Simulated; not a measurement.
Level of theory: DFT, r²SCAN, scalar-relativistic, collinear spin; plane waves to 500 eV with PAW datasets, Γ-centred 10×10×10 mesh, 0.05 eV Gaussian smearing. The datasets are the program's generated set soft_2.

A compound XZn has these computed properties.

* Space group: Pm-3m (No. 221)
* Conventional cell: a = 3.584 Å, b = 3.584 Å, c = 3.584 Å, α = 90.00°, β = 90.00°, γ = 90.00°
* Volume: 23.01 Å³/atom
* Band gap: zero (metallic)
* Density of states at the Fermi level: 0.63 states/(eV·atom)
* Magnetic state: ferromagnetic
* Site spin moments: X 7.30 μB
* Spin moment of the cell: 7.74 μB
* Bader charges: X 1.19; Zn -1.19 e
* f electrons (orthogonalised atomic orbitals): X 7.04
* Formation energy from the elements (0 K, uncorrected): -0.35 eV/atom
* Bulk modulus (Birch–Murnaghan): 62 GPa
* Pressure derivative B0′: 3.9

Sites: X on 1a, Zn on 1b.

Problem. Which element is X?
A. Eu
B. Dy
C. Tb
D. Gd

Solution. D. X is Gd, so the compound is GdZn.

The start was a prototype's sites filled with these elements; the Crystallography Open Database holds the compound in this structure.

Without a U the 4f levels of Gd lie too near the Fermi level, so their share of the states there, and what hangs on it, is overstated. No spin–orbit coupling, a notable omission for heavy elements. The run wasn't fully tested for a lower electronic state. Site moments are of spin, integrated over atomic spheres.

Run times: 6 of the runs behind this (inputs of 2 atoms) took 18 to 34 s of wall time each (median 21 s), on 2 threads of Arm Neoverse V2. Launch command: `dft run input.yaml --threads 2 --pin off --max-ram 2662MiB --backend cpu --events-out ev --progress --plain --runs-dir out`. The hosts were shared, so the times are rough. The program was a development build.
